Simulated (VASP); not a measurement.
# Y (an interface model) in VASP: single point with PBE

Aim: the single point of Y (an interface model) with PBE.

Program: VASP 6.6.1. These are calculated values, not measurements. Logs are shortened: lines on timing, memory, paths and dates and some standing lists are left out, and cuts for length are marked.

## Step 1: The crystal as given

The cell holds a interface, 12 atoms: a = 3.645 Å, b = 3.645 Å, c = 34.139 Å, α = 90.00°, β = 90.00°, γ = 120.00°.

The cell was built by a generator and needn't be a form met in nature.

## Step 2: Single point, PBE

Contents of INCAR:

```
  PREC = Accurate
  ENCUT = 520
  EDIFF = 1E-6
  ISMEAR = 1
  SIGMA = 0.1
  LREAL = F
  LASPH = T
  NELM = 80
  ALGO = Fast
  ISIF = 2
  LWAVE = F
  LCHARG = T
  GGA = PE
  LVHAR = T
  NBANDS = 78
  KPAR = 4
```

Contents of KPOINTS:

```
Automatic mesh
0
Gamma
  15 15 3
```

Contents of POSCAR:

```
Y
1.0
    3.6447193500      0.0000000000      0.0000000000
   -1.8223596800      3.1564196000      0.0000000000
    0.0000000000      0.0000000000     34.1388712900
Y
12
Direct
    0.0000000000      0.0000000000      0.0000000000
    0.3333330000      0.6666670000      0.0833333300
    0.0000000000      0.0000000000      0.1666666700
    0.3333330000      0.6666670000      0.2500000000
    0.6666670000      0.3333330000      0.3333333300
    0.0000000000      0.0000000000      0.4166666700
    0.6666670000      0.3333330000      0.5000000000
    0.0000000000      0.0000000000      0.5833333300
    0.3333330000      0.6666670000      0.6666666700
    0.6666670000      0.3333330000      0.7500000000
    0.3333330000      0.6666670000      0.8333333300
    0.6666670000      0.3333330000      0.9166666700
```

Potentials or basis: VASP PAW PBE potentials, release 64 (Y_sv).

Command:

```sh
$ cat potpaw_PBE.64/Y_sv/POTCAR > POTCAR
$ mpirun -np 4 vasp_std > vasp.out
```

OUTCAR:

```text
PREC = Accurate
   ENCUT = 520
   EDIFF = 1E-6
   ISMEAR = 1
   LREAL = F
   LASPH = T
   NELM = 80
   ISIF = 2
   GGA = PE

 ion  position               nearest neighbor table
   1  0.000  0.000  0.000-   2 3.54  12 3.54  12 3.54   2 3.54  12 3.54   2 3.54
   2  0.333  0.667  0.083-   1 3.54   3 3.54   1 3.54   1 3.54   3 3.54   3 3.54
   3  0.000  0.000  0.167-   4 3.54   2 3.54   4 3.54   4 3.54   2 3.54   2 3.54
   4  0.333  0.667  0.250-   5 3.54   3 3.54   5 3.54   3 3.54   3 3.54   5 3.54
   5  0.667  0.333  0.333-   4 3.54   4 3.54   6 3.54   6 3.54   6 3.54   4 3.54
   6  0.000  0.000  0.417-   7 3.54   5 3.54   7 3.54   7 3.54   5 3.54   5 3.54
   7  0.667  0.333  0.500-   6 3.54   8 3.54   6 3.54   8 3.54   6 3.54   8 3.54
   8  0.000  0.000  0.583-   7 3.54   9 3.54   7 3.54   7 3.54   9 3.54   9 3.54
   9  0.333  0.667  0.667-  10 3.54  10 3.54   8 3.54   8 3.54   8 3.54  10 3.54
  10  0.667  0.333  0.750-   9 3.54  11 3.54   9 3.54  11 3.54   9 3.54  11 3.54
  11  0.333  0.667  0.833-  10 3.54  10 3.54  12 3.54  12 3.54  10 3.54  12 3.54
  12  0.667  0.333  0.917-   1 3.54  11 3.54  11 3.54   1 3.54   1 3.54  11 3.54

  LATTYP: Found a hexagonal cell.
 ALAT       =     3.6447193500
 C/A-ratio  =     9.3666666790

  Lattice vectors:

 A1 = (   3.6447193500,   0.0000000000,   0.0000000000)
 A2 = (  -1.8223596800,   3.1564196000,   0.0000000000)
 A3 = (   0.0000000000,   0.0000000000,  34.1388712900)

Analysis of symmetry for initial positions (statically):
=====================================================================
 Subroutine PRICEL returns following result:

  LATTYP: Found a trigonal (rhomboedric) cell.
 ALAT       =    11.5725464799
 COS(alpha) =     0.9504047190

  Lattice vectors:

 A1 = (  -0.0000018257,   2.1042807855, -11.3796236495)
 A2 = (   1.8223578543,  -1.0521388145, -11.3796236495)
 A3 = (  -1.8223560286,  -1.0521419709, -11.3796239909)

   3 primitive cells build up your supercell.

 Routine SETGRP: Setting up the symmetry group for a
 hexagonal supercell.

 Subroutine GETGRP returns: Found 12 space group operations
 (whereof  6 operations were pure point group operations)
 out of a pool of 24 trial point group operations.

The static configuration has the point symmetry C_3v.
 The point group associated with its full space group is D_3d.

Analysis of symmetry for dynamics (positions and initial velocities):
=====================================================================
 Subroutine PRICEL returns following result:

  LATTYP: Found a trigonal (rhomboedric) cell.
 ALAT       =    11.5725464799
 COS(alpha) =     0.9504047190

  Lattice vectors:

 A1 = (  -0.0000018257,   2.1042807855, -11.3796236495)
 A2 = (   1.8223578543,  -1.0521388145, -11.3796236495)
 A3 = (  -1.8223560286,  -1.0521419709, -11.3796239909)

   3 primitive cells build up your supercell.

 Routine SETGRP: Setting up the symmetry group for a
 hexagonal supercell.

 Subroutine GETGRP returns: Found 12 space group operations
 (whereof  6 operations were pure point group operations)
 out of a pool of 24 trial point group operations.

The dynamic configuration has the point symmetry C_3v.
 The point group associated with its full space group is D_3d.

 Subroutine INISYM returns: Found 12 space group operations
 (whereof  6 operations are pure point group operations),
 and found     3 'primitive' translations

----------------------------------------------------------------------------------------

                                     Primitive cell

  volume of cell :     130.9141

  direct lattice vectors                    reciprocal lattice vectors
    -0.000001826  2.104280785-11.379623650    -0.000000272  0.316814502 -0.029292123
     1.822357854 -1.052138815-11.379623650     0.274370099 -0.158407011 -0.029292123
    -1.822356029 -1.052141971-11.379623991    -0.274369819 -0.158407487 -0.029292123

  length of vectors
    11.572546480 11.572545901 11.572546237     0.318165770  0.318166247  0.318166243

  position of ions in fractional coordinates (direct lattice)
     0.000000000  0.000000000  0.000000000
     0.583333330  0.583333330  0.583333330
     0.833333330  0.833333330  0.833333330
     0.416666670  0.416666670  0.416666670

  ion indices of the primitive-cell ions
   primitive index   ion index
                 1           1
                 2           6
                 3           3
                 4           8

----------------------------------------------------------------------------------------

 KPOINTS: Automatic mesh

Automatic generation of k-mesh.
 Grid dimensions read from file:
 generate k-points for:   15   15    3

 Generating k-lattice:

  Cartesian coordinates                     Fractional coordinates (reciprocal lattice)
     0.018291303  0.010560489  0.000000000     0.066666667  0.000000000  0.000000000
     0.000000000  0.021120977  0.000000000     0.000000000  0.066666667  0.000000000
     0.000000000  0.000000000  0.009764041     0.000000000  0.000000000  0.333333333

  Length of vectors
     0.021120978  0.021120977  0.009764041

  Shift w.r.t. Gamma in fractional coordinates (k-lattice)
     0.000000000  0.000000000  0.000000000

 Subroutine IBZKPT returns following result:
 ===========================================

 Found     73 irreducible k-points:

 Following reciprocal coordinates:
            Coordinates               Weight
  0.000000  0.000000  0.000000      1.000000
  0.066667  0.000000  0.000000      6.000000
  0.133333  0.000000  0.000000      6.000000
  0.200000 -0.000000  0.000000      6.000000
  0.266667  0.000000  0.000000      6.000000
  0.333333  0.000000  0.000000      6.000000
[... 16 lines left out ...]
  0.333333  0.200000  0.000000     12.000000
  0.400000  0.200000  0.000000      6.000000
 [... further k-points ...]
   k-points           NKPTS =     73   k-points in BZ     NKDIM =     73   number of bands    NBANDS=     78
   number of dos      NEDOS =    301   number of ions     NIONS =     12
   total plane-waves  NPLWV = 200704
   dimension x,y,z NGX =    28 NGY =   28 NGZ =  256
   dimension x,y,z NGXF=    56 NGYF=   56 NGZF=  512
   ions per type =              12
   NGX,Y,Z   is equivalent  to a cutoff of  12.77, 12.77, 12.47 a.u.
   NGXF,Y,Z  is equivalent  to a cutoff of  25.54, 25.54, 24.93 a.u.
 SYSTEM =  unknown system
   PREC   = accura    normal or accurate (medium, high low for compatibility)
   ISTART =      0    job   : 0-new  1-cont  2-samecut
   ICHARG =      2    charge: 1-file 2-atom 10-const
   ISPIN  =      1    spin polarized calculation?
   LNONCOLLINEAR =      F non collinear calculations
   LSORBIT =      F    spin-orbit coupling
   LASPH  =      T    aspherical Exc in radial PAW
   ENCUT  =  520.0 eV  38.22 Ry    6.18 a.u.   6.78  6.78 63.48*2*pi/ulx,y,z
   NELM   =     80;   NELMIN=  2; NELMDL= -5     # of ELM steps
   EDIFF  = 0.1E-05   stopping-criterion for ELM
   LREAL  =      F    real-space projection
   EDIFFG = 0.1E-04   stopping-criterion for IOM
   NSW    =      0    number of steps for IOM
   IBRION =     -1    ionic relax: 0-MD 1-quasi-New 2-CG
   NFREE  =      0    steps in history (QN), initial steepest desc. (CG)
   ISIF   =      2    stress and relaxation
   ISYM   =      2    0-nonsym 1-usesym 2-fastsym
   POTIM  = 0.5000    time-step for ionic-motion
   TEBEG  =    0.0;   TEEND  =   0.0 temperature during run
   PSTRESS=    0.0 pullay stress
   NELECT =     132.0000    total number of electrons
   NUPDOWN=      -1.0000    fix difference up-down
   EMIN   =  10.00;   EMAX   =-10.00  energy-range for DOS
   EFERMI =   0.00;   METHOD = LEGACY
   ISMEAR =     1;   SIGMA  =   0.10  broadening in eV -4-tet -1-fermi 0-gaus
   EFERMI_NEDOS =   21; number of points for ismear=-14 and -15
   IALGO  =     68    algorithm
   IMIX   =      4    mixing-type and parameters
     AMIX     =   0.40;   BMIX     =  1.00
     AMIX_MAG =   1.60;   BMIX_MAG =  1.00
  volume/ion in A,a.u.               =      32.73       220.86
  Fermi-wavevector in a.u.,A,eV,Ry     =   1.138230  2.150943 17.627276  1.295568
  Thomas-Fermi vector in A             =   2.274935
   LORBIT       =      0    0 simple, 1 ext, 2 COOP (PROOUT), +10 PAW based schemes
   GGA     = PE    functional components
   LHFCALC =     F    Hartree Fock is set to
   AEXX    =    0.0000 exact exchange contribution
   IVDW    =     0    specifies the selected vdW correction
   LEPSILON=     F    determine dielectric tensor
   LRPA    =     F    only Hartree local field effects (RPA)
 non-spin polarized calculation
 RMM-DIIS sequential band-by-band and
 Methfessel and Paxton  Order N= 1 SIGMA  =   0.10
  energy-cutoff  :      520.00
  volume of cell :      392.74
 maximum number of plane-waves:     10620
   NGX = 13   NGY = 13   NGZ =127

 number of electron     132.0000002 magnetization

 Free energy of the ion-electron system (eV)
  ---------------------------------------------------
  ext. energy  EPLUGINS =         0.00000000
  ---------------------------------------------------
  free energy    TOTEN  =       -77.03500183 eV

  energy without entropy =      -77.03315728  energy(sigma->0) =      -77.03438698

 E-fermi :   3.0441     XC(G=0):  -9.4385

 val. band max:        3.0428409268   @ k =   0.3333   0.2000   0.3333
 cond. band min:       3.0444400075   @ k =   0.3333   0.0667   0.0000
 fundamental gap:      0.0015990807
 Fermi energy:         3.0440826618

 k-point     1 :       0.0000    0.0000    0.0000
  band No.  band energies     occupation
      1     -39.6494      2.00000
      2     -39.6460      2.00000
      3     -39.6460      2.00000
      4     -39.6253      2.00000
      5     -39.6253      2.00000
      6     -39.6116      2.00000
[... 70 lines left out ...]
     77       4.7020     -0.00000
     78       4.7085     -0.00000
[... 1861 lines left out ...]
     77       3.7657     -0.00000
     78       3.8081     -0.00000

 [... further k-points ...]
[... 5 lines left out ...]
  --------------------------------------------------------------------------------------
  -------------------------------------------------------------------------------------
  Total       -1.8888159     -1.8888159      1.3380233      0.0000000      0.0000000      0.0000000
  in kB       -7.7053474     -7.7053477      5.4584115      0.0000000      0.0000000      0.0000000
  external PRESSURE =      -3.3174279 kB  Pullay stress =       0.0000000 kB

 VOLUME and BASIS-vectors are now :
 -----------------------------------------------------------------------------
  energy-cutoff  :      520.00
  volume of cell :      392.74
      direct lattice vectors                 reciprocal lattice vectors
     3.644719350  0.000000000  0.000000000     0.274369548  0.158407330  0.000000000
    -1.822359680  3.156419600  0.000000000     0.000000000  0.316814659  0.000000000
     0.000000000  0.000000000 34.138871290     0.000000000  0.000000000  0.029292123

 POSITION                                       TOTAL-FORCE (eV/Angst)
 -----------------------------------------------------------------------------------
      0.00000      0.00000      0.00000         0.000000      0.000000      0.040104
     -0.00000      2.10428      2.84491        -0.000000     -0.000000      0.074457
      0.00000      0.00000      5.68981        -0.000000      0.000000     -0.074457
     -0.00000      2.10428      8.53472        -0.000000     -0.000000     -0.040104
      1.82236      1.05214     11.37962         0.000000      0.000000      0.040104
      0.00000      0.00000     14.22453         0.000000      0.000000      0.074457
      1.82236      1.05214     17.06944        -0.000000      0.000000     -0.074457
      0.00000      0.00000     19.91434        -0.000000     -0.000000     -0.040104
     -0.00000      2.10428     22.75925         0.000000      0.000000      0.040104
      1.82236      1.05214     25.60415         0.000000     -0.000000      0.074457
     -0.00000      2.10428     28.44906         0.000000      0.000000     -0.074457
      1.82236      1.05214     31.29397        -0.000000     -0.000000     -0.040104
 -----------------------------------------------------------------------------------
    total drift:                                0.000000      0.000000     -0.000491

  FREE ENERGIE OF THE ION-ELECTRON SYSTEM (eV)
  ---------------------------------------------------
  free  energy   TOTEN  =       -77.0350018279 eV

  energy  without entropy=      -77.0331572826  energy(sigma->0) =      -77.03438698
```

Wall time 38 min (4 MPI ranks of Intel Xeon Platinum 8488C (Sapphire Rapids), shared host); peak memory 1.5 GiB.

Results:

* Free energy: -77.0350 eV
* Pressure: -0.3 GPa
* Largest force: 0.074 eV/Å
* Band gap on the k mesh: none (metal or under the smearing width)

Forces on the atoms (eV/Å):
```
Y    0.000  0.000  0.040
Y    0.000  0.000  0.074
Y    0.000  0.000 -0.074
Y    0.000  0.000 -0.040
Y    0.000  0.000  0.040
Y    0.000  0.000  0.074
Y    0.000  0.000 -0.074
Y    0.000  0.000 -0.040
Y    0.000  0.000  0.040
Y    0.000  0.000  0.074
Y    0.000  0.000 -0.074
Y    0.000  0.000 -0.040
```

Stress tensor (GPa, compression positive):
```
-0.77  0.00  0.00
 0.00 -0.77  0.00
 0.00  0.00  0.55
```

Levels at points of the mesh, in eV from the Fermi level:
```csv
k point,band 63,band 64,band 65,band 66,band 67,band 68,band 69,band 70,band 71,band 72
"(0.00, 0.00, 0.00)",0.76,0.76,0.89,0.92,0.93,1.42,1.42,1.54,1.54,1.54
```
